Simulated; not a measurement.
# GeH4: the cost of one run

Method: DFT, PBEsol, no spin polarisation, plane waves, PAW.

### Step 1. The cell

It takes space group C2/c (No. 15, monoclinic). The conventional cell has a = 8.298 Å, b = 4.252 Å, c = 8.188 Å, α = 90.00°, β = 119.29°, γ = 90.00°. Around Ge (site symmetry 2) lie 4 H at 1.58 to 1.61 Å. H (site symmetry 1) is surrounded by 1 Ge at 1.61 Å. H (site symmetry 1) has 1 Ge at 1.58 Å as nearest neighbours.

As a file:

```
Ge H
1.0
     0.00000    4.25218    0.00000
     4.14906   -2.12609    0.00000
    -0.14324    2.12609   -7.14174
Ge H
2 8
Direct
  0.92580 0.75000 0.75000
  0.07420 0.25000 0.25000
  0.96980 0.45090 0.80350
  0.32240 0.04910 0.69650
  0.03020 0.54910 0.19650
  0.67760 0.95090 0.30350
  0.74930 0.64670 0.57650
  0.67910 0.85330 0.92350
  0.25070 0.35330 0.42350
  0.32090 0.14670 0.07650
```

The first density is read from a saved solution for the starting cell.

### Step 2. The relaxation

The input, input.yaml:

```yaml
crystal:
  lattice:
    - [0.0, 4.25218, 0.0]
    - [4.14906, -2.12609, 0.0]
    - [-0.143244, 2.12609, -7.141737]
  atoms:
    - { symbol: Ge, position: [0.9258, 0.75, 0.75] }
    - { symbol: Ge, position: [0.0742, 0.25, 0.25] }
    - { symbol: H, position: [0.9698, 0.4509, 0.8035] }
    - { symbol: H, position: [0.3224, 0.0491, 0.6965] }
    - { symbol: H, position: [0.0302, 0.5491, 0.1965] }
    - { symbol: H, position: [0.6776, 0.9509, 0.3035] }
    - { symbol: H, position: [0.7493, 0.6467, 0.5765] }
    - { symbol: H, position: [0.6791, 0.8533, 0.9235] }
    - { symbol: H, position: [0.2507, 0.3533, 0.4235] }
    - { symbol: H, position: [0.3209, 0.1467, 0.0765] }
  symmetry: { tolerance: 0.0003 }
kpoints:
  mp_grid: { grid: [6, 6, 6], shift: [0, 0, 0] }
magnetization:
  spin_polarized: false
scf:
  occupations: { method: fermi_dirac }
  lower_state_search: "off"
hamiltonian:
  pseudopotentials: { kind: paw }
  xc: pbesol
basis:
  ecutwfc: 420
  fft_grid_basis: typed
relax:
  max_steps: 40
output:
  forces: true
  stress: true
  eigenvalues: true
  bader: true
  populations: true
  elf: true
  write_potential: true
  volumetric_format: npy
  dos:
    e_range: [-12, 8]
    de: 0.05
    projected: { site_lists: { Ge: [Ge], H: [H] } }
  write_density: true
checkpoint:
  read: saved_state
```

Command:

```sh
$ dft run input.yaml --threads 2 --pin off --max-ram 2560MiB --backend cpu --events-out ev --progress --plain --runs-dir out
```

**Question.** How long does this run take on 2 threads of Arm Neoverse V2, shared host, and how much memory does it need?

About 80 s, with a peak of 0.5 GiB.
